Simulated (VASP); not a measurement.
# CdS: molecular dynamics at constant pressure

CdS, P6_3mc (no. 186), 432 atoms in the cell. PBE, molecular dynamics; PAW potentials Cd, S (PBE set).

Ensemble: NpT; Target temperature (K): 500; Forces from: machine-learned force field; Force field trained on: 24 atoms, 2x1x2 mesh.

## Input

INCAR:
```
SYSTEM = CdS
ML_LMLFF = .TRUE.       
ML_MODE  = run          
IBRION   = 0              ! ionic algorithm
ISYM     = 0            
ML_OUTBLOCK= 10           
TEBEG    = 500          
TEEND    = 500          
MDALGO   = 3            
ISIF     = 3              ! what is computed and relaxed
LANGEVIN_GAMMA= 5 5          
LANGEVIN_GAMMA_L= 5            
PMASS    = 500          
NSW      = 80000          ! ionic steps
POTIM    = 1.0            ! step
RANDOM_SEED= 627151 0 0    
```

KPOINTS:
```
k-points
0
Gamma
  1 1 1
```

POSCAR:
```
CdS
1.0
   24.9000000000      0.0000000000      0.0000000000
  -12.4500000000     21.5640325542      0.0000000000
    0.0000000000      0.0000000000     20.2110000000
Cd S
216 216
Direct
    0.1111111111      0.0555555556      0.1666666667
    0.1111111111      0.0555555556      0.5000000000
    0.1111111111      0.0555555556      0.8333333333
    0.1111111111      0.2222222222      0.1666666667
    0.1111111111      0.2222222222      0.5000000000
    0.1111111111      0.2222222222      0.8333333333
    0.1111111111      0.3888888889      0.1666666667
    0.1111111111      0.3888888889      0.5000000000
    0.1111111111      0.3888888889      0.8333333333
    0.1111111111      0.5555555556      0.1666666667
    0.1111111111      0.5555555556      0.5000000000
    0.1111111111      0.5555555556      0.8333333333
    0.1111111111      0.7222222222      0.1666666667
    0.1111111111      0.7222222222      0.5000000000
    0.1111111111      0.7222222222      0.8333333333
    0.1111111111      0.8888888889      0.1666666667
    0.1111111111      0.8888888889      0.5000000000
    0.1111111111      0.8888888889      0.8333333333
    0.2777777778      0.0555555556      0.1666666667
    0.2777777778      0.0555555556      0.5000000000
    0.2777777778      0.0555555556      0.8333333333
    0.2777777778      0.2222222222      0.1666666667
    0.2777777778      0.2222222222      0.5000000000
    0.2777777778      0.2222222222      0.8333333333
    0.2777777778      0.3888888889      0.1666666667
    0.2777777778      0.3888888889      0.5000000000
    0.2777777778      0.3888888889      0.8333333333
    0.2777777778      0.5555555556      0.1666666667
    0.2777777778      0.5555555556      0.5000000000
    0.2777777778      0.5555555556      0.8333333333
    0.2777777778      0.7222222222      0.1666666667
    0.2777777778      0.7222222222      0.5000000000
    0.2777777778      0.7222222222      0.8333333333
    0.2777777778      0.8888888889      0.1666666667
    0.2777777778      0.8888888889      0.5000000000
    0.2777777778      0.8888888889      0.8333333333
    0.4444444445      0.0555555556      0.1666666667
    0.4444444445      0.0555555556      0.5000000000
    0.4444444445      0.0555555556      0.8333333333
    0.4444444445      0.2222222222      0.1666666667
    0.4444444445      0.2222222222      0.5000000000
    0.4444444445      0.2222222222      0.8333333333
    0.4444444445      0.3888888889      0.1666666667
    0.4444444445      0.3888888889      0.5000000000
    0.4444444445      0.3888888889      0.8333333333
    0.4444444445      0.5555555556      0.1666666667
    0.4444444445      0.5555555556      0.5000000000
    0.4444444445      0.5555555556      0.8333333333
    0.4444444445      0.7222222222      0.1666666667
    0.4444444445      0.7222222222      0.5000000000
    0.4444444445      0.7222222222      0.8333333333
    0.4444444445      0.8888888889      0.1666666667
    0.4444444445      0.8888888889      0.5000000000
    0.4444444445      0.8888888889      0.8333333333
    0.6111111111      0.0555555556      0.1666666667
    0.6111111111      0.0555555556      0.5000000000
    0.6111111111      0.0555555556      0.8333333333
    0.6111111111      0.2222222222      0.1666666667
    0.6111111111      0.2222222222      0.5000000000
    0.6111111111      0.2222222222      0.8333333333
    0.6111111111      0.3888888889      0.1666666667
    0.6111111111      0.3888888889      0.5000000000
    0.6111111111      0.3888888889      0.8333333333
    0.6111111111      0.5555555556      0.1666666667
    0.6111111111      0.5555555556      0.5000000000
    0.6111111111      0.5555555556      0.8333333333
    0.6111111111      0.7222222222      0.1666666667
    0.6111111111      0.7222222222      0.5000000000
    0.6111111111      0.7222222222      0.8333333333
[... 311 lines left out ...]
    0.5555555556      0.1111111111      0.7916666667
    0.5555555556      0.2777777778      0.1250000000
    0.5555555556      0.2777777778      0.4583333333
    0.5555555556      0.2777777778      0.7916666667
    0.5555555556      0.4444444444      0.1250000000
    0.5555555556      0.4444444444      0.4583333333
    0.5555555556      0.4444444444      0.7916666667
    0.5555555556      0.6111111111      0.1250000000
    0.5555555556      0.6111111111      0.4583333333
    0.5555555556      0.6111111111      0.7916666667
    0.5555555556      0.7777777778      0.1250000000
    0.5555555556      0.7777777778      0.4583333333
    0.5555555556      0.7777777778      0.7916666667
    0.5555555556      0.9444444444      0.1250000000
    0.5555555556      0.9444444444      0.4583333333
    0.5555555556      0.9444444444      0.7916666667
    0.7222222222      0.1111111111      0.1250000000
    0.7222222222      0.1111111111      0.4583333333
    0.7222222222      0.1111111111      0.7916666667
    0.7222222222      0.2777777778      0.1250000000
    0.7222222222      0.2777777778      0.4583333333
    0.7222222222      0.2777777778      0.7916666667
    0.7222222222      0.4444444444      0.1250000000
    0.7222222222      0.4444444444      0.4583333333
    0.7222222222      0.4444444444      0.7916666667
    0.7222222222      0.6111111111      0.1250000000
    0.7222222222      0.6111111111      0.4583333333
    0.7222222222      0.6111111111      0.7916666667
    0.7222222222      0.7777777778      0.1250000000
    0.7222222222      0.7777777778      0.4583333333
    0.7222222222      0.7777777778      0.7916666667
    0.7222222222      0.9444444444      0.1250000000
    0.7222222222      0.9444444444      0.4583333333
    0.7222222222      0.9444444444      0.7916666667
    0.8888888889      0.1111111111      0.1250000000
    0.8888888889      0.1111111111      0.4583333333
    0.8888888889      0.1111111111      0.7916666667
    0.8888888889      0.2777777778      0.1250000000
    0.8888888889      0.2777777778      0.4583333333
    0.8888888889      0.2777777778      0.7916666667
    0.8888888889      0.4444444444      0.1250000000
    0.8888888889      0.4444444444      0.4583333333
    0.8888888889      0.4444444444      0.7916666667
    0.8888888889      0.6111111111      0.1250000000
    0.8888888889      0.6111111111      0.4583333333
    0.8888888889      0.6111111111      0.7916666667
    0.8888888889      0.7777777778      0.1250000000
    0.8888888889      0.7777777778      0.4583333333
    0.8888888889      0.7777777778      0.7916666667
    0.8888888889      0.9444444444      0.1250000000
    0.8888888889      0.9444444444      0.4583333333
    0.8888888889      0.9444444444      0.7916666667
```

Commands:
```
cat potpaw_PBE.64/Cd/POTCAR potpaw_PBE.64/S/POTCAR > POTCAR
cp ../ML_FF ML_FF
mpirun -np 8 vasp_std > vasp.out
```

## Result

- Mean volume (Å³/atom): 26.341
- Mean temperature of atoms and cell together (K): 499
- Standard error of the mean temperature (K): 1.0
- Relative fluctuation of the kinetic energy: 0.040
- Canonical value of that fluctuation: 0.039
- Bulk modulus from volume fluctuations (GPa): 50
- Force error on the training data (eV/Å): 0.018
- Energy error on the training data (eV/atom): 0.0008

Course of the run:

| Time (fs) | Temperature (K) | Potential energy less the first (meV/atom) | Volume (Å³/atom) |
|---|---|---|---|
| 10 | 444 | 0.0 | 25.149 |
| 6060 | 512 | 55.6 | 26.384 |
| 12110 | 492 | 59.2 | 26.307 |
| 18160 | 507 | 52.0 | 26.383 |
| 24880 | 534 | 55.3 | 26.418 |
| 30930 | 501 | 59.5 | 26.361 |
| 36980 | 461 | 51.2 | 26.401 |
| 43030 | 486 | 52.8 | 26.380 |
| 49080 | 494 | 58.2 | 26.354 |
| 55130 | 494 | 55.1 | 26.336 |
| 61850 | 479 | 57.2 | 26.371 |
| 67900 | 472 | 54.0 | 26.267 |
| 73950 | 482 | 56.8 | 26.327 |
| 80000 | 490 | 59.1 | 26.602 |

REPORT:
```
MDALGO =   3
        LANGEVIN_GAMMA =     5.000    5.000
      LANGEVIN_GAMMA_L =     5.000
               SCALING =       0
                 CNEXP =     9.000   14.000
                 PMASS =   500.00000
   LATTICE_CONSTRAINTS =   T T T (X,Y,Z) = 9 degree(s) of freedom
           RANDOM_SEED =            627151                0                0

   original number of atomic DOF:       1296
   number of independent constraints:      0
   number of active DOF:                1296

  Atomic velocities initialized by STEP_tb

  Lattice velocities initialized by STEP_tb

========================================
         MD step No.      10
========================================

   p_b>      0.000     21.269      2.457     23.726

   t_b>    500.000    440.305   1012.534    444.251

  >Energies
                    E_tot             E_pot             E_kin               EPS                ES
   e_b>   -0.12927737E+04   -0.13177532E+04    0.24979562E+02    0.00000000E+00    0.00000000E+00

           RANDOM_SEED =            627151            28710                0

[... steps left out ...]

========================================
         MD step No.   80000
========================================

   p_b>      0.000     -7.311      2.561     -4.749

   t_b>    500.000    491.716    204.892    489.738

  >Energies
                    E_tot             E_pot             E_kin               EPS                ES
   e_b>   -0.12646875E+04   -0.12922247E+04    0.27537200E+02    0.00000000E+00    0.00000000E+00

           RANDOM_SEED =            627151           802622              208
```

OSZICAR:
```
10 T=   444. E= -.12927737E+04 F= -.13177532E+04 E0= -.13177532E+04  EK= 0.24980E+02 SP= 0.00E+00 SK= 0.00E+00
     20 T=   334. E= -.12920440E+04 F= -.13108047E+04 E0= -.13108047E+04  EK= 0.18761E+02 SP= 0.00E+00 SK= 0.00E+00
     30 T=   260. E= -.12912901E+04 F= -.13058823E+04 E0= -.13058823E+04  EK= 0.14592E+02 SP= 0.00E+00 SK= 0.00E+00
     40 T=   309. E= -.12891290E+04 F= -.13064844E+04 E0= -.13064844E+04  EK= 0.17355E+02 SP= 0.00E+00 SK= 0.00E+00
     50 T=   384. E= -.12882784E+04 F= -.13098662E+04 E0= -.13098662E+04  EK= 0.21588E+02 SP= 0.00E+00 SK= 0.00E+00
     60 T=   426. E= -.12876198E+04 F= -.13115544E+04 E0= -.13115544E+04  EK= 0.23935E+02 SP= 0.00E+00 SK= 0.00E+00
     70 T=   403. E= -.12869583E+04 F= -.13096245E+04 E0= -.13096245E+04  EK= 0.22666E+02 SP= 0.00E+00 SK= 0.00E+00
     80 T=   345. E= -.12861541E+04 F= -.13055310E+04 E0= -.13055310E+04  EK= 0.19377E+02 SP= 0.00E+00 SK= 0.00E+00
     90 T=   303. E= -.12848368E+04 F= -.13018727E+04 E0= -.13018727E+04  EK= 0.17036E+02 SP= 0.00E+00 SK= 0.00E+00
    100 T=   315. E= -.12824658E+04 F= -.13001882E+04 E0= -.13001882E+04  EK= 0.17722E+02 SP= 0.00E+00 SK= 0.00E+00
[... left out ...]
  67690 T=   506. E= -.12664962E+04 F= -.12949262E+04 E0= -.12949262E+04  EK= 0.28430E+02 SP= 0.00E+00 SK= 0.00E+00
  69740 T=   487. E= -.12639888E+04 F= -.12913637E+04 E0= -.12913637E+04  EK= 0.27375E+02 SP= 0.00E+00 SK= 0.00E+00
  71800 T=   497. E= -.12676567E+04 F= -.12955791E+04 E0= -.12955791E+04  EK= 0.27922E+02 SP= 0.00E+00 SK= 0.00E+00
  73850 T=   521. E= -.12649674E+04 F= -.12942703E+04 E0= -.12942703E+04  EK= 0.29303E+02 SP= 0.00E+00 SK= 0.00E+00
  75900 T=   523. E= -.12629467E+04 F= -.12923275E+04 E0= -.12923275E+04  EK= 0.29381E+02 SP= 0.00E+00 SK= 0.00E+00
  77950 T=   516. E= -.12656882E+04 F= -.12946792E+04 E0= -.12946792E+04  EK= 0.28991E+02 SP= 0.00E+00 SK= 0.00E+00
  80000 T=   490. E= -.12646875E+04 F= -.12922247E+04 E0= -.12922247E+04  EK= 0.27537E+02 SP= 0.00E+00 SK= 0.00E+00
```

Limits: the forces come from a machine-learned force field (ML_FF) trained on 24 atoms, 2x1x2 mesh in a run that isn't shown, not from a calculation at each step.

VASP 6.6.1 took 1042 s on 8 cores (Intel Xeon Platinum 8488C (Sapphire Rapids)), a shared host.
